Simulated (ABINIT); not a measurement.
# TiP (F-43m) in ABINIT: convergence with k mesh

Aim: find how far k mesh must go before the results for TiP settle, at PBE. This setting moves, with any that are tied to it; all else stays.

Everything below comes from runs of ABINIT 10.8.3 (patched build). Logs are shortened: lines on timing, memory, paths and dates and some standing lists are left out, and cuts for length are marked. The log counts tension as positive stress, the text compression.

## Step 1: The crystal as given

The structure is cubic, space group F-43m (No. 216). Conventional cell: a = 5.551 Å, b = 5.551 Å, c = 5.551 Å, α = 90.00°, β = 90.00°, γ = 90.00°. Around Ti (site symmetry -43m) lie 4 P at 2.40 Å. P (site symmetry -43m) is surrounded by 4 Ti at 2.40 Å.

The cell was built by a generator and needn't be a form met in nature.

## Step 2: With k mesh 2 × 2 × 2

run.abi

```
# Pseudopotentials
pp_dirpath "./"
pseudos "Ti.upf, P.upf"

# Structure
acell 3.9248668997 3.9248668997 3.9248668997 Angstrom
rprim
     0.0000000000     0.7071067812     0.7071067812
     0.7071067812     0.0000000000     0.7071067812
     0.7071067812     0.7071067812     0.0000000000
ntypat 2
znucl 22 15
natom 2
typat 1 2
xred
     0.5000000000     0.5000000000     0.5000000000
     0.2500000000     0.2500000000     0.2500000000

# Plane-wave basis
ecut 42.0

# k points
kptopt 1
ngkpt 2 2 2
nshiftk 1
shiftk 0.0 0.0 0.0

# Exchange and correlation
ixc 11

# Bands and occupations
nband 13
occopt 6
tsmear 0.00183747

# SCF cycle
nstep 100
tolvrs 1.0e-10

# Output
iomode 3
prtwf 0
prtden 0
prteig 0
prtebands 0
```

Potentials or basis: PseudoDojo NC SR PBE v0.5 standard.

Launch:

```console
> abinit run.abi > log 2>&1
```

Run time: 10 s. Hardware: 1 thread of AMD EPYC, shared host; peak memory 0.08 GiB.

The run converged. Its results:

```yaml
Free_energy: -1804.3542 eV
Pressure: 0.6 GPa
Band_gap_on_the_k_mesh: none (metal or under the smearing width)
Valence_electrons_inside_the_program's_atomic_spheres: Ti 9.51; P 2.86
```

## Step 3: With k mesh 4 × 4 × 4

Changes to run.abi since step 2:

```diff
@@ -23,3 +23,3 @@
 kptopt 1
-ngkpt 2 2 2
+ngkpt 4 4 4
 nshiftk 1
```

Potentials or basis: PseudoDojo NC SR PBE v0.5 standard.

Launch:

```console
> abinit run.abi > log 2>&1
```

Wall time 28 s (1 thread of AMD EPYC, shared host); peak memory 0.08 GiB.

The run converged. Its results:

```yaml
Free_energy: -1804.5909 eV
Pressure: 0.1 GPa
Band_gap_on_the_k_mesh: none (metal or under the smearing width)
Valence_electrons_inside_the_program's_atomic_spheres: Ti 9.50; P 2.86
```

## Step 4: With k mesh 5 × 5 × 5

Changes to run.abi since step 3:

```diff
@@ -23,3 +23,3 @@
 kptopt 1
-ngkpt 4 4 4
+ngkpt 5 5 5
 nshiftk 1
```

Launch:

```console
> abinit run.abi > log 2>&1
```

Wall time 40 s (1 thread of AMD EPYC, shared host); peak memory 0.09 GiB.

The run converged. Its results:

```
Free energy                                           : -1804.6067 eV
Pressure                                              : -0.1 GPa
Band gap on the k mesh                                : none (metal or under the smearing width)
Valence electrons inside the program's atomic spheres : Ti 9.50; P 2.86
```

## Step 5: With k mesh 6 × 6 × 6

Changes to run.abi since step 4:

```diff
@@ -23,3 +23,3 @@
 kptopt 1
-ngkpt 5 5 5
+ngkpt 6 6 6
 nshiftk 1
```

Launch:

```console
> abinit run.abi > log 2>&1
```

It took 55 s on 1 thread of AMD EPYC, shared host; peak memory 0.09 GiB.

Results (log left out):

| Property | Result |
| --- | --- |
| Free energy | -1804.6181 eV |
| Pressure | -0.1 GPa |
| Band gap on the k mesh | none (metal or under the smearing width) |
| Valence electrons inside the program's atomic spheres | Ti 9.50; P 2.86 |

## Step 6: With k mesh 7 × 7 × 7

Changes to run.abi since step 5:

```diff
@@ -23,3 +23,3 @@
 kptopt 1
-ngkpt 6 6 6
+ngkpt 7 7 7
 nshiftk 1
```

Potentials or basis: PseudoDojo NC SR PBE v0.5 standard.

Launch:

```console
> abinit run.abi > log 2>&1
```

It took 73 s on 1 thread of AMD EPYC, shared host; peak memory 0.09 GiB.

It converged, with:

```
Free energy                                           : -1804.6074 eV
Pressure                                              : 0.0 GPa
Band gap on the k mesh                                : none (metal or under the smearing width)
Valence electrons inside the program's atomic spheres : Ti 9.50; P 2.86
```

## Step 7: With k mesh 8 × 8 × 8

Changes to run.abi since step 6:

```diff
@@ -23,3 +23,3 @@
 kptopt 1
-ngkpt 7 7 7
+ngkpt 8 8 8
 nshiftk 1
```

Launch:

```console
> abinit run.abi > log 2>&1
```

It took 100 s on 1 thread of AMD EPYC, shared host; peak memory 0.1 GiB.

It converged, with:

* Free energy: -1804.6161 eV
* Pressure: -0.1 GPa
* Band gap on the k mesh: none (metal or under the smearing width)
* Valence electrons inside the program's atomic spheres: Ti 9.50; P 2.86

## Step 8: With k mesh 10 × 10 × 10

Changes to run.abi since step 7:

```diff
@@ -23,3 +23,3 @@
 kptopt 1
-ngkpt 8 8 8
+ngkpt 10 10 10
 nshiftk 1
```

Launch:

```console
> abinit run.abi > log 2>&1
```

Wall time 2.8 min (1 thread of AMD EPYC, shared host); peak memory 0.11 GiB.

It converged, with:

```
Free energy                                           : -1804.6189 eV
Pressure                                              : -0.1 GPa
Band gap on the k mesh                                : none (metal or under the smearing width)
Valence electrons inside the program's atomic spheres : Ti 9.50; P 2.86
```

## Step 9: With k mesh 12 × 12 × 12

Changes to run.abi since step 8:

```diff
@@ -23,3 +23,3 @@
 kptopt 1
-ngkpt 10 10 10
+ngkpt 12 12 12
 nshiftk 1
```

Potentials or basis: PseudoDojo NC SR PBE v0.5 standard.

Launch:

```console
> abinit run.abi > log 2>&1
```

run.abo:

```text
.Version 10.8.3 of ABINIT
 Symmetries : space group F-4 3 m (#216); Bravais cF (face-center cubic)
================================================================================
 Values of the parameters that define the memory need of the present run
     intxc =       0    ionmov =       0      iscf =       7    lmnmax =       6
     lnmax =       6     mgfft =      45  mpssoang =       3    mqgrid =    3001
     natom =       2  nloc_mem =       1    nspden =       1   nspinor =       1
    nsppol =       1      nsym =      24    n1xccc =    2501    ntypat =       2
    occopt =       6   xclevel =       2
       mpw =        3772          nfft =       91125          nkpt =          72
================================================================================
================================================================================

--------------------------------------------------------------------------------
------------- Echo of variables that govern the present computation ------------
--------------------------------------------------------------------------------
 -outvars: echo values of preprocessed input variables --------
            acell      7.4169235211E+00  7.4169235211E+00  7.4169235211E+00 Bohr
              amu      4.78800000E+01  3.09737620E+01
             ecut      4.20000000E+01 Hartree
                       outvar_i_n : Printing only first  50 k-points.
              ixc          11
                       outvar_i_n : Printing only first  50 k-points.
         kptrlatt       12    0    0      0   12    0      0    0   12
          kptrlen      8.90030823E+01
            natom           2
            nband          13
            ngfft          45      45      45
             nkpt          72
            nstep         100
             nsym          24
           ntypat           2
                       prtocc : prtvol=0, do not print more k-points.
           occopt           6
           prtden           0
        prtebands           0
           prteig           0
            prtwf           0
            rprim      0.0000000000E+00  7.0710678120E-01  7.0710678120E-01
                       7.0710678120E-01  0.0000000000E+00  7.0710678120E-01
                       7.0710678120E-01  7.0710678120E-01  0.0000000000E+00
          spgroup         216
           tolvrs      1.00000000E-10
           tsmear      1.83747000E-03 Hartree
            typat      1  2
                       outvars : Printing only first  50 k-points.
           xangst      2.7753000001E+00  2.7753000001E+00  2.7753000001E+00
                       1.3876500000E+00  1.3876500000E+00  1.3876500000E+00
            xcart      5.2445569174E+00  5.2445569174E+00  5.2445569174E+00
                       2.6222784587E+00  2.6222784587E+00  2.6222784587E+00
             xred      5.0000000000E-01  5.0000000000E-01  5.0000000000E-01
                       2.5000000000E-01  2.5000000000E-01  2.5000000000E-01
            znucl       22.00000   15.00000

================================================================================

 chkinp: Checking input parameters for consistency.

================================================================================
[... 91 lines left out ...]
...

 Integrated electronic density in atomic spheres:
 ------------------------------------------------
 Atom  Sphere_radius  Integrated_density
    1        2.00000          9.50171173
    2        2.00000          2.85766594
================================================================================

 ----iterations are completed or convergence reached----

 Mean square residual over all n,k,spin=   16.394E-08; max=  58.511E-06
 reduced coordinates (array xred) for    2 atoms
       0.500000000000      0.500000000000      0.500000000000
       0.250000000000      0.250000000000      0.250000000000
 rms dE/dt=  0.0000E+00; max dE/dt=  0.0000E+00; dE/dt below (all hartree)
    1       0.000000000000      0.000000000000      0.000000000000
    2       0.000000000000      0.000000000000      0.000000000000

 cartesian coordinates (angstrom) at end:
    1      2.77530000008529     2.77530000008529     2.77530000008529
    2      1.38765000004264     1.38765000004264     1.38765000004264

 cartesian forces (hartree/bohr) at end:
    1     -0.00000000000000    -0.00000000000000    -0.00000000000000
    2     -0.00000000000000    -0.00000000000000    -0.00000000000000
 frms,max,avg= 0.0000000E+00 0.0000000E+00   0.000E+00  0.000E+00  0.000E+00 h/b

 cartesian forces (eV/Angstrom) at end:
    1     -0.00000000000000    -0.00000000000000    -0.00000000000000
    2     -0.00000000000000    -0.00000000000000    -0.00000000000000
 frms,max,avg= 0.0000000E+00 0.0000000E+00   0.000E+00  0.000E+00  0.000E+00 e/A
 length scales=  7.416923521074  7.416923521074  7.416923521074 bohr
              =  3.924866899700  3.924866899700  3.924866899700 angstroms
 Fermi (or HOMO) energy (hartree) =   0.21605   Average Vxc (hartree)=  -0.35883
 Eigenvalues (hartree) for nkpt=  72  k points:
 kpt#   1, nband= 13, wtk=  0.00058, kpt=  0.0000  0.0000  0.0000 (reduced coord)
  -1.89608   -1.02352   -1.02352   -1.02352   -0.19199    0.11610    0.11610    0.11610
   0.23273    0.23273    0.34720    0.39150    0.39150
      occupation numbers for kpt#   1
   2.00000    2.00000    2.00000    2.00000    2.00000    2.00000    2.00000    2.00000
   0.00000    0.00000    0.00000    0.00000    0.00000
 prteigrs : prtvol=0 or 1, do not print more k-points.

--- !EnergyTerms
iteration_state     : {dtset: 1, }
comment             : Components of total free energy in Hartree
kinetic             :  2.59807038606166E+01
hartree             :  1.79389617881942E+01
xc                  : -1.07663879440203E+01
Ewald energy        : -4.15227644893969E+01
psp_core            :  1.33996506569809E+00
local_psp           : -6.08998842328923E+01
non_local_psp       :  1.61088678281622E+00
internal            : -6.63185191689844E+01
'-kT*entropy'       : -5.60355541318891E-06
total_energy        : -6.63185247725398E+01
total_energy_eV     : -1.80461899284924E+03
band_energy         : -9.38490177757972E+00
...

 Cartesian components of stress tensor (hartree/bohr^3)
  sigma(1 1)=  4.36416742E-06  sigma(3 2)=  0.00000000E+00
  sigma(2 2)=  4.36416742E-06  sigma(3 1)=  0.00000000E+00
  sigma(3 3)=  4.36416742E-06  sigma(2 1)=  0.00000000E+00

-Cartesian components of stress tensor (GPa)         [Pressure= -1.2840E-01 GPa]
- sigma(1 1)=  1.28398239E-01  sigma(3 2)=  0.00000000E+00
- sigma(2 2)=  1.28398239E-01  sigma(3 1)=  0.00000000E+00
- sigma(3 3)=  1.28398239E-01  sigma(2 1)=  0.00000000E+00

== END DATASET(S) ==============================================================
================================================================================

 -outvars: echo values of variables after computation  --------
            acell      7.4169235211E+00  7.4169235211E+00  7.4169235211E+00 Bohr
           etotal     -6.6318524773E+01
            fcart     -0.0000000000E+00 -0.0000000000E+00 -0.0000000000E+00
                      -0.0000000000E+00 -0.0000000000E+00 -0.0000000000E+00
            rprim      0.0000000000E+00  7.0710678120E-01  7.0710678120E-01
                       7.0710678120E-01  0.0000000000E+00  7.0710678120E-01
                       7.0710678120E-01  7.0710678120E-01  0.0000000000E+00
           strten      4.3641674235E-06  4.3641674235E-06  4.3641674235E-06
                       0.0000000000E+00  0.0000000000E+00  0.0000000000E+00
           xangst      2.7753000001E+00  2.7753000001E+00  2.7753000001E+00
                       1.3876500000E+00  1.3876500000E+00  1.3876500000E+00
             xred      5.0000000000E-01  5.0000000000E-01  5.0000000000E-01
                       2.5000000000E-01  2.5000000000E-01  2.5000000000E-01
 Calculation completed.
```

It took 4.1 min on 1 thread of AMD EPYC, shared host; peak memory 0.13 GiB.

Results:

| Property | Result |
| --- | --- |
| Free energy | -1804.6190 eV |
| Pressure | -0.1 GPa |
| Band gap on the k mesh | none (metal or under the smearing width) |
| Valence electrons inside the program's atomic spheres | Ti 9.50; P 2.86 |

## Step 10: Summary

| k mesh | energy less the tightest run (meV/atom) | pressure (GPa) | SCF cycles | CPU time (s) | peak memory (GiB) |
| --- | --- | --- | --- | --- | --- |
| 2 × 2 × 2 | 132.38 | 0.56 | 13 | 10 | 0.08 |
| 4 × 4 × 4 | 14.06 | 0.06 | 12 | 28 | 0.08 |
| 5 × 5 × 5 | 6.12 | -0.14 | 12 | 40 | 0.09 |
| 6 × 6 × 6 | 0.42 | -0.06 | 12 | 55 | 0.09 |
| 7 × 7 × 7 | 5.77 | -0.03 | 12 | 73 | 0.09 |
| 8 × 8 × 8 | 1.45 | -0.05 | 12 | 100 | 0.1 |
| 10 × 10 × 10 | 0.04 | -0.10 | 12 | 160 | 0.11 |
| 12 × 12 × 12 | 0.00 | -0.13 | 12 | 250 | 0.13 |

Against the tightest run, the energy stays within 1 meV/atom from 10 × 10 × 10 on; the pressure stays within 0.1 GPa from 5 × 5 × 5 on. Meshes of other sizes hit other points, so gaps and Fermi surfaces needn't settle smoothly. The tightest run that finished is the yardstick and may itself not be fully converged.
